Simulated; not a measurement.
# TiMo: from a trial structure to a relaxed crystal

These are results of DFT PBE, scalar-relativistic, plane waves, PAW, not measurements. Cutoff 420 eV, Γ-centred k mesh, Gaussian smearing, no spin polarisation in the final step.

TiMo was placed on the wurtzite structure type (P6_3mc, No. 186), with Ti in place of Zn, Mo in place of O, at a guessed volume.

```
Ti Mo
1.0
     3.64460    0.00000    0.00000
    -1.82230    3.15632    0.00000
     0.00000    0.00000    5.83670
Ti Mo
2 2
Cartesian
  0.0000 2.1042 0.0000
  1.8223 1.0521 2.9183
  0.0000 2.1042 2.2302
  1.8223 1.0521 5.1486
```

Cell and atoms relax at zero pressure; the relaxation can't lower the symmetry of the start. After a coarse first stage the cell is made exact in the group found at 0.06 Å.

Energies over the elements count from the elements' standard structures at the same level, with no empirical corrections.

**Question.** Which crystal results?

**Answer.** It ends in P6_3/mmc (No. 194). Conventional cell: a = 4.410 Å, c = 5.059 Å. Ti is coordinated by 5 Mo at 2.53–2.55 Å; around Mo lie 5 Ti at 2.53–2.55 Å.

```cif
data_structure
_symmetry_space_group_name_H-M 'P6_3/mmc'
_symmetry_Int_Tables_number 194
_cell_length_a 4.4097
_cell_length_b 4.4097
_cell_length_c 5.0594
_cell_angle_alpha 90.000
_cell_angle_beta 90.000
_cell_angle_gamma 120.000
_cell_volume 85.20
loop_
_atom_site_label
_atom_site_type_symbol
_atom_site_symmetry_multiplicity
_atom_site_Wyckoff_symbol
_atom_site_fract_x
_atom_site_fract_y
_atom_site_fract_z
_atom_site_occupancy
Ti1 Ti 2 d 0.33333 0.66667 0.75000 1
Mo1 Mo 2 c 0.33333 0.66667 0.25000 1
```

**Question.** What are its volume, energy, density and gap?

**Answer.** The volume per atom is 21.30 Å³ and the density is 5.61 g/cm³. The energy over the elements is 1.48 eV/atom and the gap on the 12×12×10 mesh is 0 eV (a metal).

The final run used a 12×12×10 mesh on its 4-atom cell and 0.10 eV smearing. The k mesh leaves about 4 meV/atom of noise in metals. A structure relaxed within its symmetry needn't be a true minimum. The steps took roughly 2.3 core-minutes in all.